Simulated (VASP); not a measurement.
MgSe in VASP 6.6.1, single-point calculation

INCAR

```
IBRION = -1
LREAL = .FALSE.
NBANDS = 11
GGA = PE
PREC = Low
SIGMA = 0.02
LASPH = .TRUE.
LCHARG = .FALSE.
ISMEAR = -1
LWAVE = .FALSE.
EDIFF = 1E-7
ENCUT = 520
NELM = 120
NSW = 0
ISIF = 2
```

KPOINTS

```
KPOINTS created by Atomic Simulation Environment
0
Gamma
8 8 8
0 0 0
```

POSCAR

```
Mg Se
 1.0000000000000000
     0.0380613310000000    3.0116028164999999    3.0116028164999999
     3.0116028164999999    0.0380613310000000    3.0116028164999999
     3.0116028164999999    3.0116028164999999    0.0380613310000000
 Mg  Se
   1   1
Cartesian
  0.0065473477746719  0.0065473477746719  0.0065473477746719
  1.5087693932253281  1.5087693932253281  1.5087693932253281
```

The recommended PBE PAW datasets give the neutral cell 8 valence electrons.

Command

```
mpirun -np 1 vasp_std
```

OSZICAR

```
N       E                     dE             d eps       ncg     rms          rms(c)
DAV:   1     0.253660149396E+02    0.25366E+02   -0.32313E+03  1438   0.562E+02
DAV:   2    -0.594761744494E+01   -0.31314E+02   -0.29936E+02  1747   0.942E+01
DAV:   3    -0.786217058466E+01   -0.19146E+01   -0.19123E+01  1753   0.255E+01
DAV:   4    -0.787481799435E+01   -0.12647E-01   -0.12647E-01  1652   0.251E+00
DAV:   5    -0.787492308976E+01   -0.10510E-03   -0.10510E-03  1746   0.223E-01    0.297E+00
DAV:   6    -0.754656037320E+01    0.32836E+00   -0.69896E-01  1532   0.293E+00    0.179E+00
DAV:   7    -0.751242943001E+01    0.34131E-01   -0.25722E-01  1652   0.192E+00    0.101E+00
DAV:   8    -0.751805301295E+01   -0.56236E-02   -0.15074E-02  1601   0.638E-01    0.373E-01
DAV:   9    -0.751777697463E+01    0.27604E-03   -0.57623E-04  1649   0.114E-01    0.198E-01
DAV:  10    -0.751788925411E+01   -0.11228E-03   -0.57532E-04  1571   0.998E-02    0.264E-02
DAV:  11    -0.751790238961E+01   -0.13135E-04   -0.61948E-05  1694   0.312E-02    0.289E-02
DAV:  12    -0.751790405731E+01   -0.16677E-05   -0.77025E-06  1673   0.119E-02    0.158E-03
DAV:  13    -0.751790417555E+01   -0.11824E-06   -0.23171E-07  1687   0.238E-03    0.177E-03
DAV:  14    -0.751790418230E+01   -0.67520E-08   -0.29451E-08  1040   0.761E-04
   1 F= -.75179042E+01 E0= -.75179042E+01  d E =-.461059E-11
```

Standard output (part)

```
POSCAR found type information on POSCAR MgSe
 POSCAR found :  2 types and       2 ions
 LDA part: xc-table for (Slater+PW92), standard interpolation
 POSCAR, INCAR and KPOINTS ok, starting setup
 WAVECAR not read
 entering main loop
```

From OUTCAR

```
k-points           NKPTS =     65   k-points in BZ     NKDIM =     65   number of bands    NBANDS=     11

   NELECT =       8.0000    total number of electrons

   dimension x,y,z NGX =    24 NGY =   24 NGZ =   24
   dimension x,y,z NGXF=    24 NGYF=   24 NGZF=   24

  energy-cutoff  :      520.00
  volume of cell :       53.59
      direct lattice vectors                 reciprocal lattice vectors
     0.038061331  3.011602816  3.011602816    -0.169205548  0.167093779  0.167093779
     3.011602816  0.038061331  3.011602816     0.167093779 -0.169205548  0.167093779
     3.011602816  3.011602816  0.038061331     0.167093779  0.167093779 -0.169205548

 k-points in reciprocal lattice and weights: KPOINTS created by Atomic Simulation Env
   0.00000000  0.00000000  0.00000000       0.002
   0.12500000  0.00000000 -0.00000000       0.012
   0.25000000  0.00000000 -0.00000000       0.012
   0.37500000 -0.00000000 -0.00000000       0.012
   0.50000000  0.00000000 -0.00000000       0.006
   0.12500000  0.12500000  0.00000000       0.012
   0.25000000  0.12500000 -0.00000000       0.023
   0.37500000  0.12500000 -0.00000000       0.023
   ...

 E-fermi :   1.0120

 k-point     1 :       0.0000    0.0000    0.0000
  band No.  band energies     occupation
      1     -10.9827      2.00000
      2       0.4862      2.00000
      3       0.5963      2.00000
      4       0.5963      2.00000
      5       3.1116      0.00000
      6       7.4786      0.00000
      7       7.7009      0.00000
      8       7.7009      0.00000
      9      10.8004      0.00000
     10      10.8004      0.00000
     11      12.0938      0.00000

 k-point     2 :       0.1250    0.0000   -0.0000
  band No.  band energies     occupation
      1     -10.9119      2.00000
      2      -0.1806      2.00000
      3       0.4420      2.00000
      4       0.5328      2.00000
      5       3.8408      0.00000
      6       7.4888      0.00000
      7       7.6880      0.00000
      8       7.8694      0.00000
      9      10.2295      0.00000
     10      10.2900      0.00000
     11      12.1499      0.00000

 k-point     3 :       0.2500    0.0000   -0.0000
  band No.  band energies     occupation
      1     -10.7305      2.00000
      2      -1.3582      2.00000
      3       0.3128      2.00000
      4       0.3908      2.00000
      5       4.6325      0.00000
      6       7.6631      0.00000
      7       7.8101      0.00000
      8       7.9319      0.00000
      9      10.1464      0.00000
     10      10.3208      0.00000
     11      11.3445      0.00000

 k-point     4 :       0.3750   -0.0000   -0.0000
  band No.  band energies     occupation
      1     -10.5314      2.00000
      2      -2.2400      2.00000
      3       0.1965      2.00000
      4       0.2618      2.00000
      5       4.7348      0.00000
      6       7.5238      0.00000
      7       7.6368      0.00000
      8       8.4057      0.00000
      9      11.2598      0.00000
     10      11.4106      0.00000
     11      11.5891      0.00000

 k-point     5 :       0.5000    0.0000   -0.0000
  band No.  band energies     occupation
      1     -10.4426      2.00000
      2      -2.5662      2.00000
      3       0.1513      2.00000
      4       0.2116      2.00000
      5       4.6900      0.00000
      6       7.3763      0.00000
      7       7.4878      0.00000
      8       8.6599      0.00000
      9      12.0011      0.00000
     10      13.1175      0.00000
     11      13.4224      0.00000

 ...

  Total        0.0576834      0.0576834      0.0576834     -0.1065523     -0.1065523     -0.1065523
  in kB        1.7244487      1.7244487      1.7244487     -3.1853851     -3.1853851     -3.1853851
  external PRESSURE =       1.7244487 kB  Pullay stress =       0.0000000 kB

 POSITION                                       TOTAL-FORCE (eV/Angst)
 -----------------------------------------------------------------------------------
      0.00655      0.00655      0.00655         0.003789      0.003789      0.003789
      1.50877      1.50877      1.50877        -0.003789     -0.003789     -0.003789
 -----------------------------------------------------------------------------------
    total drift:                               -0.001106     -0.001106     -0.001104

  FREE ENERGIE OF THE ION-ELECTRON SYSTEM (eV)
  ---------------------------------------------------
  free  energy   TOTEN  =        -7.5179041823 eV

  energy  without entropy=       -7.5179041823  energy(sigma->0) =       -7.51790418
```

It converged. Results: gap between bands v and c on the k mesh 2.52 eV; least direct gap on the k mesh 2.52 eV; pressure 0.2 GPa. Band v is the last that the valence electrons fill when counted band by band, and c is the next.

On sound settings PBE gives a gap of 2.51 eV on its mesh and a pressure of 0.2 GPa for the intended cell.

The run took about 19 s on one core of a shared host (Intel Xeon Platinum 8488C) and held 0.15 GiB at most.
